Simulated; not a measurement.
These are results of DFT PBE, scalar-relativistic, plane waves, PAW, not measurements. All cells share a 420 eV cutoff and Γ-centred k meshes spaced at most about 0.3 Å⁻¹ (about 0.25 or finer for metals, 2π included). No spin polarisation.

Temperature and zero-point effects are left out.

Two forms of Li2P were relaxed alike.

A.

```
CELL_PARAMETERS angstrom
-1.38944 1.94576 3.74425
1.38944 -1.94576 3.74425
1.38944 1.94576 -3.74425
ATOMIC_POSITIONS crystal
Li 0.34062 0.34062 0.00000
Li 0.65938 0.65938 0.00000
P 0.00000 0.00000 0.00000
```

B.

```
CELL_PARAMETERS angstrom
-2.08080 2.08080 5.73840
2.08080 -2.08080 5.73840
2.08080 2.08080 -5.73840
ATOMIC_POSITIONS crystal
Li 0.50000 0.00000 0.50000
Li 0.00000 0.50000 0.50000
Li 0.32115 0.32115 0.00000
Li 0.67885 0.67885 0.00000
P 0.10312 0.10312 0.00000
P 0.89688 0.89688 0.00000
```

Question: Which would you expect to be lower, and how large is the difference?

Answer: A is lower, by 163 meV/atom. A has space group Immm (No. 71), 13.5 Å³/atom and no gap on its mesh; B has space group I4/mmm (No. 139), 16.6 Å³/atom and no gap. Counting P atoms around Li (those within 1.25 times the shortest such distance or 1.15 times the sum of covalent radii; a plus sign parts nearer from farther groups; a slash parts the counts of unlike sites), A has Li 5 and B has Li 4/1+4. B holds P–P pairs (shortest 2.37 Å); in A the shortest P–P distance is 2.78 Å. The denser one is the lower, and pressure would at first widen the difference. Both come from invented guesses. The lowest form computed is the arrangement of A in a distorted form (C2/m), 10 meV/atom below it.

In Immm an odd number of electrons in the primitive cell allows no gap without spin; a larger cell or a magnetic state could open one. Cells relaxed within their symmetry can be saddle points. Some candidate types were left out of the draw beforehand, so a known form may be missing.
